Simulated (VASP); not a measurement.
# Sn: self-consistent run, by LTBOUNDLIBXC

Sn, Fd-3m (no. 227), 2 atoms in the cell. SCAN; PAW potentials Sn_d (PBE set).

| LTBOUNDLIBXC | Pressure (GPa) | Gap on the mesh (eV) | Time (s) |
|---|---|---|---|
| default | 1.82 | 0.000 | 186 |
| T | -1.99 | 0.000 | 247 |

## Input of the first row

INCAR:
```
PREC = Accurate ; ENCUT = 520
EDIFF = 1E-7 ; ISMEAR = 1
SIGMA = 0.1 ; LREAL = F
LASPH = T ; ALGO = Normal
NELM = 100 ; ISIF = 2
LWAVE = F ; LCHARG = F
METAGGA = LIBXC ; LMIXTAU = T
LIBXC1 = MGGA_X_SCAN ; LIBXC2 = MGGA_C_SCAN
GGA_COMPAT = F
```

KPOINTS:
```
k-points
0
Gamma
  6 6 6
```

POSCAR:
```
Sn
1.0
    0.0000000000      3.2333428000      3.2333428000
    3.2333428000      0.0000000000      3.2333428000
    3.2333428000      3.2333428000      0.0000000000
Sn
2
Direct
    0.7500000000      0.7500000000      0.7500000000
    0.5000000000      0.5000000000      0.5000000000
```

Commands:
```
cat potpaw_PBE.64/Sn_d/POTCAR > POTCAR
mpirun -np 1 vasp_std > vasp.out
```

Changes of the last row against the first:
```
+ LTBOUNDLIBXC = True
```

VASP 6.6.1 took 186 s on 1 core (AMD EPYC 9R45 (Zen 5)), a shared host.
